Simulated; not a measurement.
# Aluminium, omega (AlB2-type) under RPBE: from relaxation to bulk modulus

What does RPBE give for aluminium in the omega (AlB2-type) structure? We relax it, solve it on a dense k-mesh, then scale the cell to 7 volumes from 88 to 112 % of the relaxed one and try a fit of the equation of state. Spin polarisation is left out. The k-meshes are 8×8×11 for the relaxation; 11×11×15 for the dense run; 9×9×12 for the volumes.

Program: an electronic-structure code. Level of theory: DFT RPBE, plane waves (420 eV) with PAW, scalar-relativistic; PAW files made under PBE, frozen cores solved again for the functional. These are calculated values, not measurements.

### 1 Starting point

The structure is hexagonal, space group P6/mmm (No. 191). The conventional cell has a = 4.544 Å, b = 4.544 Å, c = 2.785 Å, α = 90.00°, β = 90.00°, γ = 120.00°. Al (site symmetry 6/mmm) is surrounded by 14 Al at 2.79 to 2.97 Å. Al (site symmetry -6m2) is surrounded by 11 Al at 2.62 to 2.97 Å.

Structure file:

```xyz
3
Lattice="4.5439 0.0000 0.0000 -2.2720 3.9352 0.0000 0.0000 0.0000 2.7854" Properties=species:S:1:pos:R:3 pbc="T T T"
Al    0.0000    0.0000    0.0000
Al    0.0000    2.6234    1.3927
Al    2.2720    1.3117    1.3927
```

### 2 Relaxation of the cell

File input.yaml:

```yaml
crystal:
  lattice:
    - [4.5439481664, 0.0, 0.0]
    - [-2.2719740832, 3.9351745456, 0.0]
    - [0.0, 0.0, 2.785440226]
  atoms:
    - { symbol: Al, position: [0.0, 0.0, 0.0] }
    - { symbol: Al, position: [0.3333333333, 0.6666666667, 0.5] }
    - { symbol: Al, position: [0.6666666667, 0.3333333333, 0.5] }
hamiltonian:
  xc: rpbe
  pseudopotentials:
    kind: paw
    paw:
      Al: "pseudopotentials/Al.paw"
basis:
  ecutwfc: 420
  fft_grid_basis: typed
kpoints:
  mp_grid: { grid: [8, 8, 11], shift: [0, 0, 0] }
magnetization:
  spin_polarized: false
scf:
  occupations: { method: fermi_dirac, width: 0.1 }
relax:
  max_steps: 60
  f_tol: 0.01
  cell: {}
```

The runs that follow: The energy on a finer k-mesh; Equation of state: 88 %; Equation of state: 92 %; Equation of state: 96 %; Equation of state: 100 %; Equation of state: 104 %; Equation of state: 108 %; Equation of state: 112 %.

Q: Predict the outcome of this session. Wanted: space group; conventional cell; volume; shortest distance; gap on the mesh; relative to fcc; V₀, B₀, B₀′.

The runs gave:

```
                      quantity                                   value
space group (spins left aside)                        P6/mmm (No. 191)
             conventional cell  a = 4.612 Å, c = 2.855 Å (c/a = 0.619)
                        volume                          17.529 Å³/atom
             shortest distance                                 2.663 Å
               gap on the mesh            none (levels filled in part)
               relative to fcc                           +114 meV/atom
                   V₀, B₀, B₀′             17.568 Å³/atom, 66 GPa, 4.2
```

What this shows: From the guessed start the volume grew by 5.6 % in 8 steps. Against the reference form of aluminium (fcc, computed apart with the same settings) it stands 114 meV/atom higher. No gap shows: it is a metal or semimetal at this level. The fitted modulus is 66 GPa; letting shape and positions relax at each volume could only lower it. The symmetry was held, so the structure may be unstable against distortions that break it.

Timing: 9 timed runs behind this (inputs of 3 atoms) needed 1 to 5.2 s of wall time each (median 1.5 s), on 2 threads of Intel Xeon Platinum 8375C (Ice Lake). For example: RPBE equation of state (7 runs), 1 to 1.7 s each; RPBE relaxation, 5.2 s. Each time covers all that its run computed. The hosts were shared, so the times are rough. The program was a development build.
